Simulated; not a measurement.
Free-standing sheet of Hf₂NF₂ (a trial structure of the M2XT2 hcp type):

```
Hf N F
1.0
     3.08458    0.00000    0.00000
    -1.54229    2.67133    0.00000
     0.00000    0.00000   34.00000
Hf N F
2 1 2
Direct
  0.33333 0.66667 0.53986
  0.66667 0.33333 0.46014
  0.00000 0.00000 0.50000
  0.00000 0.00000 0.58164
  0.00000 0.00000 0.41836
```

These are results of DFT PBE+D3(BJ), scalar-relativistic, plane waves, PAW, not measurements. Plane waves to 420 eV, a k mesh through Γ of 15×15×1 on the computed 5-atom cell and Gaussian smearing (0.10 eV); no spin polarisation. No periodic images along c.

Without a field its gap is none (metal or semimetal).

(1) An external electric field is applied along +c with the atoms held. How do the gap, the energy and the largest force respond?

Spin-orbit coupling is left out, which matters for the bands of heavy elements. Spin polarisation was left out, and a magnetic state may lie lower.

## Answers

(1)
```json
{"field (V/Å)": "-0.20", "gap": "none (metal or semimetal)", "ΔE (meV/cell)": "-5.3", "largest force (eV/Å)": "0.080"}
{"field (V/Å)": "+0.10", "gap": "none (metal or semimetal)", "ΔE (meV/cell)": "-1.3", "largest force (eV/Å)": "0.041"}
{"field (V/Å)": "+0.20", "gap": "none (metal or semimetal)", "ΔE (meV/cell)": "-5.3", "largest force (eV/Å)": "0.080"}
{"field (V/Å)": "+0.35", "gap": "none (metal or semimetal)", "ΔE (meV/cell)": "-16.1", "largest force (eV/Å)": "0.137"}
```

Run times: 5 timed runs behind this (PBE+D3(BJ) single point; inputs of 5 atoms) took 56 s to 1.8 min of wall time each (median 59 s), on one thread (processor not recorded). The program was a development build.
